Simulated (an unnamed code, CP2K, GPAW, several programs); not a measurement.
## Many methods on one cell: BeCdO₂ (ordering on zincblende)

BeCdO₂, ordered on the zincblende lattice (R3m) with 4 atoms a cell, relaxed with r2SCAN in the unnamed code, was computed with several methods. Space group R3m (No. 160), trigonal; conventional cell a = 3.049 Å, c = 16.336 Å, 10.96 Å³ an atom. Be is surrounded by 4 O at 1.55–1.84 Å; Cd is surrounded by 4 O at 2.14 Å; O is surrounded by 3 Be at 1.84 Å and 1 Cd at 2.14 Å; O is surrounded by 1 Be at 1.55 Å and 3 Cd at 2.14 Å. Computed, not measured; no magnetism was allowed, and whether the structure is a known phase isn't checked.

```xyz
4
Lattice="1.5243 0.8801 5.4454 -1.5243 0.8801 5.4454 0.0000 -1.7601 5.4454" Properties=species:S:1:pos:R:3 pbc="T T T"
Be    1.5243    0.8801    5.3663
Cd    0.0000    0.0000    8.0475
O     0.0000    0.0000    5.9077
O     0.0000    0.0000   14.7119
```

Gaps and times are for a single point on this cell; volume and bulk modulus come from each method's own relaxation or energy curve at fixed shape, which is too stiff where a cell has free coordinates or axes. Times are rough, from shared hosts (Arm Neoverse N1), and each method has its own mesh and cell size. A dagger marks a closed or tiny gap in a crystal that DFT finds insulating: a failure of the method or a wrong SCF state. A double dagger marks a value from a curve with shape and coordinates held. Gaps from k meshes are read at a limited set of points (mesh, symmetry points, PBE's band edges), so each method's own least gap may be somewhat smaller. Minimal bases can be far off for gaps. GLLB-SC's gap includes the derivative discontinuity. d marks a direct gap, i an indirect one (no mark: not told apart), a dash a value that wasn't computed or didn't pass its checks.

```tsv
method	kind	gap (eV)	own volume (Å³/atom)	bulk modulus (GPa)	atoms computed	processor time
light PBE (260 eV and a coarse mesh)	light plane-wave	0.75 d	–	–	4	2.6 s
PBE	semilocal	0.88 d	11.30	139‡	4	23 s
PBE/single zeta (GPAW)	small basis	0.00†	–	–	4	–
r2SCAN	semilocal	1.26 d	10.96	156‡	4	49 s
PBE/SZV (CP2K)	small basis	0.55 d	–	–	4	–
PBE/DZVP (CP2K)	small basis	0.83 d	–	–	4	–
GLLB-SC (GPAW)	model potential	2.07	–	–	4	–
```

Against r2SCAN (1.26 eV) and with closed or daggered gaps left aside, the nearest gap at the points sampled is that of PBE (-0.38 eV) and the farthest that of GLLB-SC (GPAW) (+0.81 eV). r2SCAN is only a yardstick of convenience: semilocal gaps usually lie below measured ones, which GLLB-SC and hybrids aim to mend.

The runs are scalar-relativistic, without spin-orbit coupling.
